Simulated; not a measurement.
# A family in space group F-43m

Computed with an electronic-structure code, DFT, PBE, all-electron LAPW, scalar-relativistic.

All cells have space group F-43m and are held fixed (conventional cell and sites). Prototypes and MP cells are computed structures that needn't be known or stable phases of these compounds. Gaps are the smallest over the k mesh and a high-symmetry path; Bader charges come from PAW runs of the same cells. Open d or f shells run without spin or U come out metallic where the real compound may not be. Semilocal functionals give too small gaps and can close them; gaps under 0.4 eV may also close off the mesh.

Spin–orbit coupling is left out, though it moves levels of the heavy atoms by tenths of an eV or more.

AgCl: a = 6.06 Å, b = 6.06 Å, c = 6.06 Å; Ag 4a (0.000 0.000 0.000), Cl 4d (0.250 0.250 0.750); 11×11×11 mesh, smearing 0.03 eV, zincblende type, relaxed by us
InCl: a = 7.14 Å, b = 7.14 Å, c = 7.14 Å; In 4a (0.000 0.000 0.000), Cl 4d (0.250 0.250 0.750); 10×10×10 mesh, smearing 0.05 eV, zincblende type, relaxed by us
RbCl: a = 7.41 Å, b = 7.41 Å, c = 7.41 Å; Rb 4a (0.000 0.000 0.000), Cl 4d (0.250 0.250 0.750); 11×11×11 mesh, smearing 0.05 eV, zincblende type, relaxed by us
KCl: a = 7.06 Å, b = 7.06 Å, c = 7.06 Å; K 4a (0.000 0.000 0.000), Cl 4d (0.250 0.250 0.750); 11×11×11 mesh, smearing 0.03 eV, zincblende type, relaxed by us
CsCl: a = 7.82 Å, b = 7.82 Å, c = 7.82 Å; Cs 4a (0.000 0.000 0.000), Cl 4d (0.250 0.250 0.750); 10×10×10 mesh, smearing 0.03 eV, zincblende type, relaxed by us
AuCl: a = 6.02 Å, b = 6.02 Å, c = 6.02 Å; Au 4a (0.000 0.000 0.000), Cl 4d (0.250 0.250 0.750); 13×13×13 mesh, smearing 0.08 eV, zincblende type, relaxed by us

```tsv
compound	P (GPa)	gap (eV)	Bader charges (e)
AgCl	0.0	1.30	Ag +0.55, Cl -0.55
InCl	0.0	2.49	In +0.76, Cl -0.76
RbCl	0.0	4.46	Rb +0.85, Cl -0.85
KCl	0.0	4.74	K +0.85, Cl -0.85
AuCl	0.0	none	Au +0.37, Cl -0.37
```

Question: Predict the row of CsCl (its pressure aside) (no spin polarisation).

Answer: Gap (eV): 4.33, Bader charges (e): Cs +0.85, Cl -0.85.

Time and hardware: 12 timed runs behind this (inputs of 2 atoms) took 16 to 65 s of wall time each (median 22 s), on one thread of Arm Neoverse V2 (where recorded). Launch command of the longest: `dft run input.yaml --threads 1 --pin off --max-ram 2048MiB --backend cpu --events-out ev --progress --plain --runs-dir out`. Some hosts were shared, so the times are rough. The program was a development build.
